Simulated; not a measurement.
Level of theory: DFT PBE, scalar-relativistic, plane waves, PAW. Settings: cutoff 420 eV, Γ-centred meshes spaced at most about 0.3 Å⁻¹, and about 0.25 Å⁻¹ or finer for metals (2π included), Gaussian smearing. No spin polarisation.

These are static total energies at zero pressure.

Compare these two cells of PtSeS3, each relaxed at this level.

A.

Space group Cmmm (No. 65). a = 4.388 Å, b = 9.586 Å, c = 5.720 Å, α = 90.00°, β = 90.00°, γ = 90.00°
```tsv
atom	site	symmetry	x	y	z
Pt	2c	mmm	0.5000	0.0000	0.5000
Se	2a	mmm	0.0000	0.0000	0.0000
S	2d	mmm	0.0000	0.0000	0.5000
S	4e	..2/m	0.7500	0.2500	0.0000
```

B.

Space group R32:H (No. 155). a = 6.051 Å, b = 6.051 Å, c = 9.741 Å, α = 90.00°, β = 90.00°, γ = 120.00°
| atom | site | symmetry | x | y | z |
| --- | --- | --- | --- | --- | --- |
| Pt | 3a | 32 | 0.0000 | 0.0000 | 0.0000 |
| Se | 3b | 32 | 0.3333 | 0.6667 | 0.1667 |
| S | 9e | .2 | 0.3333 | 0.2719 | 0.1667 |

Question: Which would you expect to be lower, and how large is the difference?

Answer: B is lower, by 247 meV/atom. A has space group Cmmm (No. 65), 24.1 Å³/atom and no gap on its mesh; B has space group R32 (No. 155), 20.6 Å³/atom and no gap. Counting S atoms around Pt and Se (those within 1.25 times the shortest such distance or 1.15 times the sum of covalent radii), A has Pt 2, Se 6 and B has Pt 6, Se 3. A holds S–S chains (shortest 2.19 Å); in B the shortest S–S distance is 3.22 Å. The denser one is the lower, and pressure would at first widen the difference. Even the lower one lies +0.35 eV/atom against the reference forms of the elements (uncorrected), so neither is stable at this level. In A, around Pt lie 2 S at 2.19 Å; Se is surrounded by 4 S at 2.64 Å and 2 S at 2.86 Å; S on a site of symmetry mmm is surrounded by 2 Pt at 2.19 Å and 2 Se at 2.86 Å; 1 more site not described. In B, Pt has 6 S at 2.47 Å; Se is surrounded by 3 S at 2.39 Å; S has 1 Se at 2.39 Å and 2 Pt at 2.47 Å. Both come from invented guesses. The lowest form computed isn't among them: it has space group P4mm (No. 99), 21.9 Å³/atom and lies 86 meV/atom below the best shown.

These runs have no spin–orbit coupling, which can matter for Pt. Cells relaxed within their symmetry can be saddle points. Some types were kept out of the candidates beforehand, so the set may lack a known form.
